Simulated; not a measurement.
Band gap by rung: rocksalt alloy of MgO and ZnO (21 of 108 Mg sites exchanged), 216 atoms

Calculated with an electronic-structure code (PAW, plane waves). The quasirandom cell (share of ZnO: 0.194) was relaxed with PBEsol at the single k point (½, ½, ½) (volume and atoms (shape held); 15 s on NVIDIA GB300): a = 12.673 Å, b = 12.673 Å, c = 12.673 Å, α = 90.00°, β = 90.00°, γ = 90.00°. Gaps are single points on those atoms at Γ of the supercell, for fixed nuclei.

Measured:

- Zn0.19Mg0.81O: 5.5 eV, temperature not stated; optical gap from Tauc plot, x = 0.81 (Improved Open- Circuit Voltage in ZnO–PbSe Quantum Dot Solar Cells by Understanding and Reducing Losses Arising from the ZnO Conduction Band Tail, 2014)

Task: Estimate the gaps by PBE, r²SCAN, HSE06, HSE06 with spin–orbit coupling, their order, and how far each misses.

Result: By rung:

```tsv
level of theory	gap (eV)	less 5.50 eV measured	wall time, shared host
PBE	3.41	-2.09	7.4 s on NVIDIA GB300
r²SCAN	4.16	-1.34	10 s on NVIDIA GB300
HSE06	5.24	-0.26	2.2 min on NVIDIA GB300
HSE06 with spin–orbit coupling	5.24	-0.26	27 min on NVIDIA GB300
```

HSE06 and HSE06 with spin–orbit coupling: nearest, off by 0.26 eV. The measured values are of another kind of gap or sample (direct transitions, onsets, confined or unannealed films), so the misses say little of the functionals. Films of this composition can hold two phases, and the source doesn't settle which was measured.

Only the rung that names it holds spin–orbit coupling. Temperature, zero-point motion and excitons are missing from all rungs, the cell holds one arrangement of the atoms, and its composition can differ a little from the sample's, whose structure and strain the source doesn't always state; a miss isn't the functional's alone.
